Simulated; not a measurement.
# Polymorphs of NbTe2Mo3

Method: DFT PBE, scalar-relativistic, plane waves, PAW. Settings: cutoff 420 eV, Γ-centred meshes spaced at most about 0.3 Å⁻¹, and about 0.25 Å⁻¹ or finer for metals (2π included), Gaussian smearing. No spin polarisation.

The zero of energy is the elements' standard structures at the same level; no fitted shifts are applied.

These are static total energies at zero pressure. Only the structures computed here compete, so a lower one can exist. For metals, differences of a few meV/atom aren't resolved. These runs have no spin–orbit coupling, which can matter for Te. The reference form of Te is held partly by dispersion forces, which this level lacks.

Invented guesses were relaxed alike, and ends that match in structure were merged. ΔE counts from the first row. Coordination counts Te atoms around Mo and Nb (those within 1.25 times the shortest such distance or 1.15 times the sum of covalent radii, 1.27 where that leaves under three; a slash parts the counts of unlike sites). The ends were matched against large subsets of the Crystallography Open Database and the Materials Project, so a missing match doesn't prove that a structure is unreported.

```tsv
#	reached from	type and space group	atoms	Å³/atom	coordination	ΔE (meV/atom)	gap on mesh (eV)	in databases
1	a cell proposed by chemical analogy	P4mm (No. 99)	6	20.9	Nb 1, Mo 1/4	0	0.00	no match
2	a cell proposed by chemical analogy	P4mm (No. 99)	6	20.8	Nb 4, Mo 1/4	10	0.00	no match
3	Zr2As3Se type (P4mm)	P4mm (No. 99)	6	20.0	Nb 5, Mo 4/5	274	0.00	no match
```

The lowest: Space group P4mm (No. 99), tetragonal, a = 3.312 Å, c = 11.447 Å. Nb has 8 Mo at 2.79–2.83 Å, 1 Mo at 3.04 Å, 1 Te at 3.12 Å and 4 Nb at 3.31 Å; Te on its first site is surrounded by 4 Mo at 2.85 Å, 1 Mo at 3.08 Å and 4 Te at 3.31 Å; around Te on its second site lie 4 Mo at 2.83 Å, 1 Nb at 3.12 Å and 4 Te at 3.31 Å; around Mo on its first site lie 4 Mo at 2.75 Å, 4 Nb at 2.83 Å, 1 Te at 3.08 Å, 1 Mo at 3.11 Å and 4 Mo at 3.31 Å; Mo on its second site has 4 Nb at 2.79 Å, 4 Te at 2.83 Å, 1 Mo at 3.11 Å and 4 Mo at 3.31 Å; 1 more site not described. Its energy over the elements is −0.05 eV/atom. A negative formation energy is needed for stability but isn't enough: competing phases decide. An observed structure of this formula, if there is one, may be missing.

```cif
data_structure
_symmetry_space_group_name_H-M 'P4mm'
_symmetry_Int_Tables_number 99
_cell_length_a 3.3119
_cell_length_b 3.3119
_cell_length_c 11.4474
_cell_angle_alpha 90.000
_cell_angle_beta 90.000
_cell_angle_gamma 90.000
_cell_volume 125.56
loop_
_atom_site_label
_atom_site_type_symbol
_atom_site_symmetry_multiplicity
_atom_site_Wyckoff_symbol
_atom_site_fract_x
_atom_site_fract_y
_atom_site_fract_z
_atom_site_occupancy
Nb1 Nb 1 a 0.00000 0.00000 0.43226 1
Te1 Te 1 b 0.50000 0.50000 0.84010 1
Te2 Te 1 a 0.00000 0.00000 0.15988 1
Mo1 Mo 1 b 0.50000 0.50000 0.57099 1
Mo2 Mo 1 b 0.50000 0.50000 0.29903 1
Mo3 Mo 1 a 0.00000 0.00000 0.69774 1
```

The second: Space group P4mm (No. 99), tetragonal, a = 3.331 Å, c = 11.269 Å. Nb is surrounded by 4 Mo at 2.80 Å, 4 Te at 2.87 Å, 1 Mo at 3.00 Å and 4 Nb at 3.33 Å; Te on its first site has 4 Mo at 2.84 Å, 1 Mo at 3.07 Å and 4 Te at 3.33 Å; around Te on its second site lie 4 Nb at 2.87 Å, 1 Mo at 3.15 Å and 4 Te at 3.33 Å; around Mo on its first site lie 4 Mo at 2.79 Å, 4 Nb at 2.80 Å, 1 Mo at 2.99 Å, 1 Te at 3.15 Å and 4 Mo at 3.33 Å; 2 more sites not described. Counting Te atoms around Mo and Nb, the first has Nb 1, Mo 1/4 and the second has Nb 4, Mo 1/4. Cells relaxed within their symmetry can be saddle points.

```cif
data_structure
_symmetry_space_group_name_H-M 'P 1'
_symmetry_Int_Tables_number 1
_cell_length_a 3.3313
_cell_length_b 3.3313
_cell_length_c 11.2694
_cell_angle_alpha 90.000
_cell_angle_beta 90.000
_cell_angle_gamma 90.000
_cell_volume 125.06
loop_
_atom_site_label
_atom_site_type_symbol
_atom_site_fract_x
_atom_site_fract_y
_atom_site_fract_z
_atom_site_occupancy
Nb1 Nb 0.50000 0.50000 0.30126 1
Te1 Te 0.50000 0.50000 0.84034 1
Te2 Te 0.00000 0.00000 0.15540 1
Mo1 Mo 0.00000 0.00000 0.43515 1
Mo2 Mo 0.50000 0.50000 0.56770 1
Mo3 Mo 0.00000 0.00000 0.70016 1
```

Some structure types and database cells were kept out of the candidates from the start, so a known form may be missing.
